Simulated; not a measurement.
## ZrTa₃N₄: start and end of a relaxation

Recipe of this trial structure of ZrTa₃N₄: species swapped into a database cell of Sm3DyS4 (Pmmm, No. 47), with Ta on the Sm sites, Zr on the Dy sites and N on the S sites. The dimensions are guesses.

POSCAR.start

```
Zr Ta N
1.0
     3.22052    0.00000    0.00000
     0.00000    4.56589    0.00000
     0.00000    0.00000    6.45995
Zr Ta N
1 3 4
Direct
  0.00000 0.00000 0.00000
  0.50000 0.50000 0.25321
  0.00000 0.00000 0.50000
  0.50000 0.50000 0.74679
  0.00000 0.50000 0.50000
  0.50000 0.00000 0.75848
  0.00000 0.50000 0.00000
  0.50000 0.00000 0.24152
```

These are results of an electronic-structure code, DFT PBE, scalar-relativistic, plane waves, PAW, not measurements. Cutoff 420 eV, Gaussian smearing, Γ-centred meshes. Cell and atoms relax first on a coarse mesh, the cell is then made exact in the group found at 0.06 to 0.08 Å, and last on a converged mesh; the steps can't lower the symmetry of their start. No spin polarisation.

POSCAR.end

```
Zr Ta N
1.0
     3.14926    0.00000    0.00000
     0.00000    4.44483    0.00000
     0.00000    0.00000    6.32296
Zr Ta N
1 3 4
Direct
  0.00000 0.00000 0.00000
  0.50000 0.50000 0.25067
  0.00000 0.00000 0.50000
  0.50000 0.50000 0.74933
  0.00000 0.50000 0.50000
  0.50000 0.00000 0.74190
  0.00000 0.50000 0.00000
  0.50000 0.00000 0.25810
```

The symmetry stays Pmmm (No. 47). The volume per atom shrinks by 6.8 %, from 11.9 to 11.1 Å³. The shortest distance goes from 2.24 Å (Zr–N) to 2.20 Å (Ta–N).

* Volume per atom: 11.06 Å³
* Density: 12.95 g/cm³
* Energy over the elements: −1.06 eV/atom
* Gap on the 10×8×6 mesh of the 8-atom cell: 0 eV (a metal)

Energies over the elements count from the elements' standard structures at the same level (N₂ as a molecule), with no fitted energy shifts.

The last run used Gaussian smearing of 0.10 eV. Spin–orbit coupling, which can matter for Ta, is left out. Symmetry constrained the relaxation, so the result can be a saddle point. Another cell of the same search, in P-6m2, lies 112 meV/atom lower, so this cell isn't the stable form at this level.

Wall time of the runs with 8 atoms in the input, where recorded: PBE single point (2 runs), 27 to 28 s each; PBE cell relaxation (4 runs), 21 s to 4 min each. They ran on one thread of Intel Xeon Platinum 8259CL (Skylake/Cascade Lake). Launch command: `dft run input.yaml --threads 1 --pin off --max-ram 2560MiB --backend cpu --events-out ev --progress --plain --runs-dir out`. Each time covers all that its run computed. The hosts were shared, and the program was a development build.
